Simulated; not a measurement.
## Will it converge? SiO2

We look at SiO2: a thin unrelaxed slab with vacuum, with 12 atoms per cell.

```yaml
crystal:
  lattice:
    - [4.88810, 0.00000, 0.00000]
    - [-0.05485, 4.72804, 0.00000]
    - [0.00000, 0.00000, 18.77274]
  atoms:
    - { symbol: Si, position: [0.34698, 0.36430, 0.13267] }
    - { symbol: Si, position: [0.16774, 0.87962, 0.20333] }
    - { symbol: Si, position: [0.68434, 0.70083, 0.28792] }
    - { symbol: Si, position: [0.87187, 0.13853, 0.04390] }
    - { symbol: O, position: [0.24193, 0.21339, 0.19788] }
    - { symbol: O, position: [0.33212, 0.73841, 0.29035] }
    - { symbol: O, position: [0.77072, 0.83848, 0.04263] }
    - { symbol: O, position: [0.64161, 0.28359, 0.11222] }
    - { symbol: O, position: [0.75759, 0.40397, 0.30722] }
    - { symbol: O, position: [0.85216, 0.78070, 0.22420] }
    - { symbol: O, position: [0.27522, 0.68045, 0.13050] }
    - { symbol: O, position: [0.17937, 0.23701, 0.04064] }
```

Site labels below count the atoms in this order, from 1.

All numbers below come from DFT, LDA, PAW, plane waves, scalar-relativistic.

```json
{"Plane-wave cutoff": "420 eV", "k-point mesh": "5×5×1 (Γ-centred)", "Occupations": "Fermi–Dirac smearing, 0.02 eV", "Spin": "off"}
```

The starting density is a sum of atomic densities corrected by a trained network, so it is already close to self-consistency.

Default run: converged in 9 iterations, without spin polarisation. The search for lower states is off, and runs that name a mixer don't switch to direct minimisation.

(1) What happens with mesh with a zero?

(2) Outcome with linear mixing, β 0.7, Kerker (limit 80 iterations)?

(3) Outcome with Anderson, β 1.0, history 4, no preconditioner (limit 80 iterations)?

(4) Outcome with Broyden, β 0.9, history 16, no preconditioner (limit 80 iterations)?

(5) Change to iteration limit 5. Does it converge, and to what?

(6) Rank these settings by the iterations they needed, fewest first.
A. direct minimisation
B. 1 band beyond the filled ones
C. Broyden, β 0.9, history 16, no preconditioner
D. linear mixing, β 0.2, no preconditioner
E. Anderson, β 1.0, history 4, no preconditioner

Results:

(1) Input refused. invalid value for `kpoints.mp_grid.grid`: each dimension must be in 1..=255

(2) Not converged after 80 iterations. The residual is still falling at the end, but too slowly: by 2.8 decades in 80 iterations (from 2.6e-01 to 3.8e-04 eV); the run has run out of iterations.

(3) Converged in 21 iterations: the same free energy.

(4) Converged in 11 iterations: the same free energy.

(5) Not converged after 5 iterations. The run is cut off after 5 iterations, too early to settle (residual 2.6e-01 eV at the start, 8.1e-05 eV at the end).

(6) A (8), B (9), C (11), E (21), D (27).

Cost: 8 of the runs behind this (inputs of 12 atoms; 2 unconverged or failed) lasted 9.3 to 61 s of wall time each (median 16 s), on 2 threads of Arm Neoverse V2. Launch command: `dft run input.yaml --threads 2 --pin off --max-ram 5120MiB --backend cpu --events-out ev --progress --plain --runs-dir out`. The hosts were shared, so the times are rough. The program was a development build.
